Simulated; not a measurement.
Ga2BiSb under changes of volume

One of the cells (21.756 Å³/atom); the others are scaled copies at fixed shape and fractional positions:

```
CELL_PARAMETERS angstrom
3.83849 0.00000 0.00000
-1.91924 3.32423 0.00000
0.00000 0.00000 6.82017
ATOMIC_POSITIONS crystal
Ga 0.33333 0.66667 0.25747
Ga 0.66667 0.33333 0.74253
Sb 0.00000 0.00000 0.50000
Bi 0.00000 0.00000 0.00000
```

The cell was built by a generator and needn't be a form met in nature.

| Item | Value |
| --- | --- |
| Program | unnamed code |
| Functional | PBE |
| Potentials or basis | all-electron LAPW, scalar-relativistic |
| Cutoff | 250 eV (chosen from the basis error) |
| Basis error allowed | 0.001 eV/atom |
| k mesh | 8 × 8 × 4 |
| Occupations | fermi-dirac, width 0.05 eV |
| Spin | no spin polarisation |

| volume (Å³/atom) | energy over the lowest point (meV/atom) | pressure (GPa) | largest force (eV/Å) |
| --- | --- | --- | --- |
| 20.451 | 240.86 | 22.1 | 0.436 |
| 20.886 | 184.74 | 19.3 | 0.425 |
| 21.321 | 135.80 | 16.8 | 0.414 |
| 21.756 | 93.44 | 14.5 | 0.402 |
| 22.191 | 57.07 | 12.4 | 0.391 |
| 22.627 | ? | ? | ? |
| 23.062 | 0.00 | 8.8 | 0.369 |

**Question.** What does the run at 22.627 Å³/atom give?

**Answer.** Energy over the lowest point 26.09 meV/atom; pressure 10.5 GPa; largest force 0.380 eV/Å.

Worked out: A Birch-Murnaghan fit of order 3 (a polynomial in V^(-2/3)) to the other rows has no minimum within the range. It gives 26.02 meV/atom at 22.627 Å³/atom, against the run's 26.09, and -dE/dV = 10.5 GPa, against 10.5.

Energies are extrapolated to zero smearing.

Cost: 7 timed runs behind this (PBE single point; inputs of 4 atoms) needed 18 to 20 s of wall time each (median 18 s), on 2 threads of Arm Neoverse V2. Launch command: `dft run input.yaml --threads 2 --pin off --max-ram 6144MiB --backend cpu --events-out ev --progress --plain --runs-dir out`. The hosts were shared, and the program was a development build.
